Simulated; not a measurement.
## Two states of MnSnF6

```
Sn Mn F
1.0
     2.72591    4.70790   -0.00992
    -2.72444    4.70706   -0.04372
     0.02894   -3.16529    4.74155
Sn Mn F
1 1 6
Cartesian
  2.7507 1.5650 4.6993
  -0.0044 3.0397 2.3550
  -1.0106 5.0258 1.1109
  -1.1278 1.2523 1.1793
  2.1553 3.1339 1.1275
  1.0644 1.1949 3.5752
  -1.5340 0.2896 3.6041
  -2.1884 3.1597 3.4081
```

Method: r2SCAN; PAW, plane waves to 500 eV, 4×4×4 (shifted by 0.5, 0.5, 0.5 steps) mesh, fermi-dirac occupations (width 0.1 eV), atoms fixed.

State A: Mn2 down (collinear spin). State B: Mn2 up (collinear spin).

**Question.** Which state is lower, and how do they differ?

**Answer.** State B is lower by 341.8 meV an atom at zero smearing.

```
state  free energy (meV/atom)  largest moment in a small sphere (μB)  net moment (μB/cell)  gap on mesh (eV)  pressure (GPa)  largest force (eV/Å)
    A                   341.8                                   0.93                  1.00              2.91           -14.6                  2.00
    B                     0.0                                   4.55                  5.00              3.58           -14.1                  1.99
```

Origin: a strained cell with displaced atoms, so it need not be a known compound. Caveats: an odd or shifted mesh can miss the band edges, so this level's true gap may be smaller; no spin-orbit coupling, which can shift this gap by tenths of an eV; atoms or cell far from equilibrium.

Timing: of two timed runs behind this (inputs of 8 atoms), the shorter needed 27 s of wall time and the longer 31 s, on 2 threads (processor not recorded). The program was a development build.
